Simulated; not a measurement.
## Property card for VMo₃S₈

Method: DFT PBE, scalar-relativistic, plane waves, PAW.

Plane waves to 420 eV, a k mesh through Γ of 12×12×2 on the computed 12-atom cell and Gaussian smearing (0.10 eV); collinear spin from starting moments -0.8 0.0 0.0 0.0 0.0 0.0 0.0 0.0 0.0 0.0 0.0 0.0 μB.

The structure is relaxed at this level of theory with its symmetry kept, and needn't be the ground state of this composition.

```cif
data_structure
_symmetry_space_group_name_H-M 'P-6m2'
_symmetry_Int_Tables_number 187
_cell_length_a 3.1844
_cell_length_b 3.1844
_cell_length_c 28.7622
_cell_angle_alpha 90.000
_cell_angle_beta 90.000
_cell_angle_gamma 120.000
_cell_volume 252.59
loop_
_atom_site_label
_atom_site_type_symbol
_atom_site_symmetry_multiplicity
_atom_site_Wyckoff_symbol
_atom_site_fract_x
_atom_site_fract_y
_atom_site_fract_z
_atom_site_occupancy
V1 V 1 d 0.33333 0.66667 0.50000 1
Mo1 Mo 1 c 0.33333 0.66667 0.00000 1
Mo2 Mo 2 i 0.66667 0.33333 0.25499 1
S1 S 2 h 0.33333 0.66667 0.20066 1
S2 S 2 h 0.33333 0.66667 0.69069 1
S3 S 2 i 0.66667 0.33333 0.94567 1
S4 S 2 i 0.66667 0.33333 0.44830 1
```

| Property | Result |
| --- | --- |
| Space group | P-6m2 (No. 187) |
| Volume per atom | 21.05 Å³ |
| Formation energy from the elements' standard states (uncorrected) | -0.891 eV/atom |
| Kohn–Sham band gap | none (metal) |
| Density of states at the Fermi level | 0.7 states/eV per cell |
| Orbital (Löwdin) character within 0.5 eV of the Fermi level | V 3d 42 %, Mo 4d 32 %, S 3p 21 % |
| Total moment | -0.91 μB per cell |
| Moment by site (μB) | V1 -0.77 |

The cell holds layers, chains or molecules and no dispersion correction was added, so their binding is poorly described.

Only this magnetic start was tried.

The cell was found from a structure generator's guess, not taken from experiment. Löwdin shares on free-atom orbitals overweight diffuse shells.

Run times: of two of the runs behind this (inputs of 12 atoms), the shorter needed 6.4 min of wall time and the longer 16 min, on 4 threads of AMD EPYC (Zen 3). Among them: PBE cell relaxation, 16 min. Launch command: `dft run input.yaml --threads 4 --pin off --max-ram 8192MiB --backend cpu --events-out ev --progress --plain --runs-dir out`. The hosts were shared, and the program was a development build.
